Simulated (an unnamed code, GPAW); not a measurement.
## A script for KH (PBE in single-zeta orbitals)

These are simulated results from GPAW 26.7.0, not measurements. The cell was built from a prototype and was relaxed with r2SCAN in plane waves (unnamed code). Not every such cell is a known phase. All runs are without spin polarisation.

Space group P6_3/mmc (No. 194), hexagonal; conventional cell a = 4.737 Å, c = 5.624 Å, 27.32 Å³ an atom. Around K lie 5 H at 2.73–2.81 Å; around H lie 5 K at 2.73–2.81 Å.

The basis is minimal: single zeta, one radial function for each shell that the log's basis lists. It describes the filled bands fairly and the empty ones poorly.

Input script:

```python
import json
from ase import Atoms
from gpaw import GPAW, PW, FermiDirac

atoms = Atoms(['K', 'K', 'H', 'H'],
              cell=[[4.73699337, 0.0, 0.0], [-2.36849668, 4.10235659, 0.0], [0.0, 0.0, 5.62354537]],
              scaled_positions=[[0.333333333, 0.666666667, 0.25], [0.666666667, 0.333333333, 0.75], [0.666666667, 0.333333333, 0.25], [0.333333333, 0.666666667, 0.75]],
              pbc=True)
calc = GPAW(mode='lcao', basis='sz(dzp)', h=0.2, xc='PBE', kpts={'size': (6, 6, 4), 'gamma': True},
            occupations=FermiDirac(0.02), maxiter=100, legacy_gpaw=True, txt='gpaw.txt')
atoms.calc = calc
res = {'energy': atoms.get_potential_energy(force_consistent=True)}
res['electrons'] = calc.get_number_of_electrons()
res['k'] = calc.get_ibz_k_points().tolist()
res['levels'] = [calc.get_eigenvalues(kpt=i).tolist() for i in range(len(res['k']))]
points = [[0.0, 0.0, 0.0], [0.5, 0.0, 0.0], [0.333333, 0.333333, 0.0], [0.0, 0.0, 0.5], [0.5, 0.0, 0.5], [0.333333, 0.333333, 0.5], [0.0, 0.5, 0.0], [0.5, 0.0, 0.3]]
bands = calc.fixed_density(kpts=points, symmetry='off', txt='bands.txt')
res['points'] = [bands.get_eigenvalues(kpt=i).tolist() for i in range(len(points))]
json.dump(res, open('results.json', 'w'))
print('free energy (eV):', round(res['energy'], 5))
```

Command: `python run.py`.

The log gpaw.txt, trimmed of paths, versions and times, then the last line on the terminal. An iter line gives the energy in eV and the logarithms of the changes of orbitals (plane waves alone) and density (c: converged):

```
___ ___ ___ _ _ _
 |   |   |_  | | | |

 | | | | | . | | | |

 |__ |  _|___|_____|  26.7.0
 |___|_|

Input parameters:
  basis: sz(dzp)
  h: 0.2
  kpts: {gamma: True,
         size: (6, 6, 4)}
  maxiter: 100
  mode: lcao
  occupations: {fixmagmom: False,
                name: fermi-dirac,
                width: 0.02}
  xc: PBE

System changes: positions, numbers, cell, pbc, initial_charges, initial_magmoms

Initialize ...

species:
  K:
    name:    Potassium
    Z:       19.0
    valence: 9
    core:    10
    charge:  0.0  # [|e|]
    compensation charges:
      type: gauss
      rc: 0.35  # [Å]
      lmax: 2
    cutoffs:
      filter: 1.91  # [Å]
      core: 1.27  # [Å]
    projectors
    | kind |    occ | energy [eV] | rcut [Å] |

    |------|--------|-------------|----------|

    |   3s |  2.000 |     -35.338 |    1.122 |

    |   4s |  1.000 |      -2.319 |    1.122 |

    |   3p |  6.000 |     -18.813 |    1.106 |

    |    p |        |       8.398 |    1.106 |

    |    d |        |       0.000 |    0.937 |

    LCAO basis set for K:
      Name: sz(dzp)
      Number of radial functions: 4
      Number of spherical harmonics: 8
        l=0, rc=4.2656 Bohr: 3s-sz confined orbital
        l=0, rc=13.1094 Bohr: 4s-sz confined orbital
        l=1, rc=5.0312 Bohr: 3p-sz confined orbital
        l=1, rc=16.0000 Bohr: 4p-sz confined orbital
      Number of RI-basis functions 0

  H:
    name:    Hydrogen
    Z:       1.0
    valence: 1
    core:    0
    charge:  0.0  # [|e|]
    compensation charges:
      type: gauss
      rc: 0.15  # [Å]
      lmax: 2
    cutoffs:
      filter: 0.85  # [Å]
      core: 0.53  # [Å]
    projectors
    | kind |    occ | energy [eV] | rcut [Å] |

    |------|--------|-------------|----------|

    |   1s |  1.000 |      -6.494 |    0.476 |

    |    s |        |      20.717 |    0.476 |

    |    p |        |       0.000 |    0.476 |

    LCAO basis set for H:
      Name: sz(dzp)
      Number of radial functions: 1
      Number of spherical harmonics: 1
        l=0, rc=6.4219 Bohr: 1s-sz confined orbital
      Number of RI-basis functions 0

Reference energy: -32789.486761  # eV

Spin-paired calculation

Convergence criteria:
 Maximum [total energy] change in last 3 cyles: 0.0005 eV / valence electron
 Maximum integral of absolute [dens]ity change: 0.0001 electrons / valence electron
 Maximum integral of absolute [eigenst]ate change: 4e-08 eV^2 / valence electron
 Maximum number of scf [iter]ations: 100
 (Square brackets indicate name in SCF output, whereas a 'c' in
 the SCF output indicates the quantity has converged.)

Symmetries present (total): 2

  ( 1  0  0)  (-1  0  0)
  ( 0  1  0)  ( 0 -1  0)
  ( 0  0  1)  ( 0  0 -1)

144 k-points: 6 x 6 x 4 Monkhorst-Pack grid + [1/12,1/12,1/8]
76 k-points in the irreducible part of the Brillouin zone
       k-points in crystal coordinates                weights
   0:     0.00000000    0.00000000    0.00000000          1/144
   1:     0.00000000    0.00000000    0.25000000          2/144
   2:     0.00000000    0.00000000    0.50000000          1/144
   3:     0.00000000    0.16666667   -0.25000000          2/144
   4:     0.00000000    0.16666667    0.00000000          2/144
   5:     0.00000000    0.16666667    0.25000000          2/144
   6:     0.00000000    0.16666667    0.50000000          2/144
   7:     0.00000000    0.33333333   -0.25000000          2/144
   8:     0.00000000    0.33333333    0.00000000          2/144
   9:     0.00000000    0.33333333    0.25000000          2/144
          ...
  75:     0.50000000    0.50000000    0.50000000          1/144

Wave functions: LCAO
  Diagonalizer: Serial LAPACK
  Atomic Correction: dense with blas
  Data-type: complex

Occupation numbers: Fermi-Dirac:
  width: 0.0200  # eV

Eigensolver
   LCAO using direct dense diagonalizer

Densities:
  Coarse grid: 20*20*28 grid
  Fine grid: 40*40*56 grid
  Total Charge: 0.000000

Density mixing:
  Method: separate
  Backend: msr1
  Linear mixing parameter: 0.05
  old densities: 10
  Width of damping distribution: 1.1
  Damping of long wavelength oscillations: 20

Hamiltonian:
  XC and Coulomb potentials evaluated on a 40*40*56 grid
  Using the PBE Exchange-Correlation functional
  Interpolation: tri-quintic (5. degree polynomial)
  Poisson solver: FastPoissonSolver using
    Stencil: 8*3+1=25 point O(h^6) finite-difference Laplacian
    FFT axes: [np.int64(0), np.int64(1), np.int64(2)]
    FST axes: []

XC parameters: PBE with 2 nearest neighbor stencil

Total number of cores used: 1

Number of atoms: 4
Number of atomic orbitals: 18
Number of bands in calculation: 12
Number of valence electrons: 20
Bands to converge: occupied
Positions:
   0 K      0.000000    2.734904    1.405886    ( 0.0000,  0.0000,  0.0000)
   1 K      2.368497    1.367452    4.217659    ( 0.0000,  0.0000,  0.0000)
   2 H      2.368497    1.367452    1.405886    ( 0.0000,  0.0000,  0.0000)
   3 H      0.000000    2.734904    4.217659    ( 0.0000,  0.0000,  0.0000)

Unit cell:
           periodic     x           y           z      points  spacing
  1. axis:    yes    4.736993    0.000000    0.000000    20     0.2051
  2. axis:    yes   -2.368497    4.102357    0.000000    20     0.2051
  3. axis:    yes    0.000000    0.000000    5.623545    28     0.2008

  Lengths:   4.736993   4.736993   5.623545
  Angles:   90.000000  90.000000 120.000000

Effective grid spacing dv^(1/3) = 0.2137

iter:   1   -10.226052        c
iter:   2    -9.960249        c -0.98
iter:   3    -8.534082        c -1.01
iter:   4    -8.533007        c -1.96
iter:   5    -8.537895c       c -2.11
iter:   6    -8.537840c       c -3.16
iter:   7    -8.537839c       c -3.74
iter:   8    -8.537839c       c -4.60c

Converged after 8 iterations.

Energy contributions relative to reference atoms: (reference = -32789.486761)

Kinetic:         -8.124301
Potential:       +8.219748
External:        +0.000000
XC:              -8.687670
Entropy (-ST):   -0.000000
Local:           +0.054384
SIC:             +0.000000
--------------------------
Free energy:     -8.537839
Extrapolated:    -8.537839

Showing only first 2 kpts
 Kpt  Band  Eigenvalues  Occupancy
  0     8     -1.97030    2.00000
  0     9     -0.19525    2.00000
  0    10      5.17901    0.00000
  0    11      6.28396    0.00000

  1     8     -1.68979    2.00000
  1     9     -0.40481    2.00000
  1    10      5.50045    0.00000
  1    11      6.03678    0.00000

Fermi level: 0.39501

Gap: 3.455 eV
Transition (v -> c):
  (s=0, k=39, n=9, [0.33, -0.33, 0.00]) -> (s=0, k=55, n=10, [0.33, 0.33, 0.00])
Direct/indirect transitions are different
Direct gap: 3.700 eV
Transition at: (s=0, k=63, n=9, [0.50, 0.00, 0.25])

free energy (eV): -8.53784
```

The gap in the log is over the mesh alone; results.json adds the listed points. PBE in single-zeta orbitals gives a gap of 3.45 eV. On the same cell, plane-wave PBE (unnamed code, 6×6×4 k points and the special points) gives a gap of 3.49 eV and r2SCAN a gap of 3.72 eV; on shared hosts these took about 2.7 and 7.3 core-seconds on the 4-atom cell. Semilocal gaps usually lie below measured ones.
